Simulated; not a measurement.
CsEuCl$_{3}$ in the program, settings compared

Launch command:

```bash
dft run input.yaml --threads 1 --pin off --max-ram 2560MiB --backend cpu --events-out ev --progress --plain --runs-dir out
```

input.yaml:

```yaml
crystal:
  lattice:
    - [5.498044, 0.123962, 0.073056]
    - [0.123962, 5.926352, -0.049288]
    - [0.073461, -0.049561, 5.703543]
  atoms:
    - { symbol: Cs, position: [0.035078, 0.017957, 0.986806] }
    - { symbol: Eu, position: [0.52308, 0.55512, 0.507244], spin: 6.8 }
    - { symbol: Cl, position: [0.528193, 0.544667, 0.978545] }
    - { symbol: Cl, position: [0.00715, 0.471635, 0.451271] }
    - { symbol: Cl, position: [0.491049, 0.0214, 0.503112] }
kpoints:
  mp_grid: { grid: [4, 3, 3], shift: [0.5, 0.0, 0.5] }
magnetization:
  spin_polarized: true
scf:
  occupations: { method: fermi_dirac }
hamiltonian:
  pseudopotentials: { kind: paw }
  xc: pbe
  hubbard:
    projectors: all-electron-ortho-atomic
    sites: [{ species: Eu, l: f, u_eff: 4.88 }]
basis:
  ecutwfc: 420
output:
  forces: true
  stress: true
  eigenvalues: true
  write_density: true
  write_potential: true
  elf: true
  volumetric_format: npy
```

Origin of the cell: a strained cell with displaced atoms, so it need not be a known compound.

The smearing width isn't typed, so it takes its default of 0.1 eV.

Output of this run (shortened):

```
Cs: projections on atomic orbitals take those of the free atom [Kr 4d10] 5s2 5p6 6s1, of charge +0.00 (hamiltonian.pseudopotentials.projection_atoms); the dataset's partial waves leave at mos […]
Eu: projections on atomic orbitals take those of the free atom [Kr 4d10] 4f7 5s2 5p6 5d0 6s2, of charge +0.00 (hamiltonian.pseudopotentials.projection_atoms); the dataset's partial waves leav […]
Cl: projections on atomic orbitals take those of the free atom [Ne] 3s2 3p5, of charge +0.00 (hamiltonian.pseudopotentials.projection_atoms); the dataset's partial waves leave at most 2.1e-7 […]
Pseudopotentials: kind: paw
Pseudopotential: Cs, paw, valence charge 9, recommended cutoff 420 eV (normal), Cs.paw
Pseudopotential: Eu, paw, valence charge 17, recommended cutoff 420 eV (normal), Eu.paw
Pseudopotential: Cl, paw, valence charge 7, recommended cutoff 420 eV (normal), Cl.paw
Functional definition: PBE
  exchange = pbe_x(kappa = kappa, mu = beta*pi^2/3)
  correlation = pbe_c(beta = beta)
Crystal: 5 atoms, lattice volume = 185.707 Å³
Basis set: ecut = 420 eV, 3637 PW (Γ), exchange–correlation on 80×80×80 points (8 copies of the dense FFT grid, shifted against one another)
[… 11 lines left out …]
Initial density: superposition of atomic densities (chi_scale 0.1, normalization cell, long waves kept (reshape's long-wave potential 0.01 eV rms))
Functional: x = pbe(κ = 0.804, μ = 0.219515), c = pbe(β = 0.066725)
SCF iter   1: F=—  HF=-17685.446796 eV  Δρ=3.69e-2  dr2=4.57e0  dr2_m=6.44e-1  M=6.971 μB ∫|m|=7.071 μB  defer=28
SCF iter   2: F=—  HF=-17685.579907 eV  Δρ=2.05e-2  dr2=1.69e0  dr2_m=2.43e-1  M=6.987 μB ∫|m|=7.066 μB
SCF iter   3: F=—  HF=-17686.432218 eV  Δρ=8.14e-3  dr2=2.94e-1  dr2_m=3.28e-2  M=7.000 μB ∫|m|=7.083 μB
SCF iter   4: F=—  HF=-17686.693858 eV  Δρ=2.19e-3  dr2=2.18e-2  dr2_m=1.10e-3  M=7.000 μB ∫|m|=7.090 μB  defer=3
SCF iter   5: F=—  HF=-17686.699632 eV  Δρ=5.91e-4  dr2=3.95e-3  dr2_m=5.02e-5  M=7.000 μB ∫|m|=7.092 μB
[… 2 lines left out …]
SCF iter   1: F=—  HF=-17686.702796 eV  Δρ=4.33e-5  dr2=8.58e-6  dr2_m=7.25e-7  M=7.000 μB ∫|m|=7.092 μB
SCF iter   2: F=—  HF=-17686.702818 eV  Δρ=6.34e-5  dr2=1.27e-5  dr2_m=1.09e-6  M=7.000 μB ∫|m|=7.092 μB
SCF iter   3: F=—  HF=-17686.702813 eV  Δρ=1.59e-5  dr2=1.73e-6  dr2_m=3.56e-8  M=7.000 μB ∫|m|=7.092 μB
SCF iter   4: F=—  HF=-17686.702812 eV  Δρ=3.55e-6  dr2=1.70e-7  dr2_m=4.22e-9  M=7.000 μB ∫|m|=7.092 μB
SCF iter   5: F=-17686.702812 eV  HF=-17686.702812 eV  Δρ=1.27e-6  dr2=1.54e-8  dr2_m=6.72e-10  M=7.000 μB ∫|m|=7.092 μB
SCF 1 converged in 5 iterations: F = -17686.702812 eV  dr2 = 1.54e-8
SCF converged after 12 iterations (7 of them in the search for the orbital order of the open f shells)
Magnetization: 7.0000 μB (27.0000 up, 20.0000 down)
Absolute magnetization: 7.0922 μB (∫|ρ↑−ρ↓|, with the PAW one-centre terms)
Spin contamination: 0.0065 ħ² per cell (⟨S²⟩ above its minimum at these occupations)
Per-site moments (μB) at R_I (Å): [(0.001094, 1.518383), (6.806733, 1.110041), (-0.013560, 1.110041), (-0.014661, 1.112326), (-0.012267, 1.139554)]
Free energy (F): -17686.702812 eV
Harris-Foulkes:  -17686.702812 eV  (|F-HF|=4.72e-9)
Internal energy: -17686.702812 eV  (E = F + TS)
E sigma→0 (E₀):  -17686.702812 eV
Entropy (-TS):   -0.000000 eV (-0.000 meV/atom)
Fermi energy:    5.606895 eV
--- Per-component energies (eV) ---
  E_band       = -227.885113
  E_kinetic    = 976.420173
  E_local      = -3970.623301  (includes V_loc(G=0)·N_el)
  E_nonlocal   = 597.892346
  E_hartree    = 1560.874781
  E_xc         = -673.450877
  E_vxc        = -695.946615  (∫ρ·V_xc dr)
  E_hubbard    = 0.077341  (on-site DFT+U / exact-exchange correction)
  E_vhub       = -16.937736  (the Hubbard potential's part of the band-sum identity)
  E_paw        = -13437.605028  (= ΣΔE_a)
  E_vpaw       = -240.434673  (= ΣTr[D̂ρ^β])
  E_aug_tail   = 0.000268  (compensation charges beyond the density's cutoff)
  E_ewald      = -2740.288516
  E_smearing   = -0.000000  (= −TS)
[… 4 lines left out …]
  atom   2  Eu    -0.543458    -0.441813    -0.660378
  atom   3  Cl    -0.034053     0.011799     0.633297
  atom   4  Cl     0.563324     0.026820    -0.007075
  atom   5  Cl     0.051170     0.318671    -0.018193
  max |Σ_I F_I| component: 7.26e-6 eV/Å
--- Stress (GPa, compression-positive) ---
        1.075732      -0.568754      -0.249678
       -0.568754      -0.452243       0.040161
       -0.249678       0.040161       0.739256
  P = ⅓ Tr σ = 0.4542 GPa (4.542 kbar)
Occupation matrices written to <dir>
```

The same input was run again with these changes:

1. `hamiltonian.hubbard` { projectors: all-electron-ortho-atomic, sites: [{ species: Eu, l: f, u_eff: 4.88 }] } → { sites: [{ species: Eu, l: f, u_eff: 1.0 }], double_counting: amf }
2. `kpoints.mp_grid.shift` [0.5, 0.0, 0.5] → [0.5, 0.5, 0.5]
3. `scf.mixing.algorithm` default → broyden; `scf.mixing.beta` default → 0.3; `basis.ecutwfc` 420 → "300 eV"
4. `kpoints.mp_grid.grid` [4, 3, 3] → [0, 3, 3]; `scf.max_iter` default → 100

```json
{"run": "base", "end": "converged", "SCF iterations": "12", "P (GPa)": "0.45", "max force component (eV/Å)": "0.660", "gap on mesh (eV)": "3.24", "moment (μB)": "7.00", "ΔE(σ→0) (meV/atom)": "0"}
{"run": "1", "end": "converged", "SCF iterations": "15", "P (GPa)": "0.17", "max force component (eV/Å)": "0.612", "gap on mesh (eV)": "1.12", "moment (μB)": "7.00", "ΔE(σ→0) (meV/atom)": "–"}
{"run": "2", "end": "converged", "SCF iterations": "12", "P (GPa)": "0.45", "max force component (eV/Å)": "0.662", "gap on mesh (eV)": "3.47", "moment (μB)": "7.00", "ΔE(σ→0) (meV/atom)": "-0.51"}
{"run": "3", "end": "converged", "SCF iterations": "17", "P (GPa)": "0.47", "max force component (eV/Å)": "0.661", "gap on mesh (eV)": "3.28", "moment (μB)": "7.00", "ΔE(σ→0) (meV/atom)": "24.38"}
{"run": "4", "end": "input refused", "SCF iterations": "0", "P (GPa)": "–", "max force component (eV/Å)": "–", "gap on mesh (eV)": "–", "moment (μB)": "–", "ΔE(σ→0) (meV/atom)": "–"}
```

Energies are compared only where functional, datasets, charge and starting cell are the same.

Not properties of the system: run 3 (too coarse or loose: `basis.ecutwfc` = "300 eV").

Caveats of the base run: no spin-orbit coupling, though heavy elements are present; one start, so the magnetic state may not be the lowest.

Run 3: the cutoff lies below the datasets' advice.

Time of the base run: 62 s of wall time on 1 CPU thread(s) of a shared host, from the program's own first density.
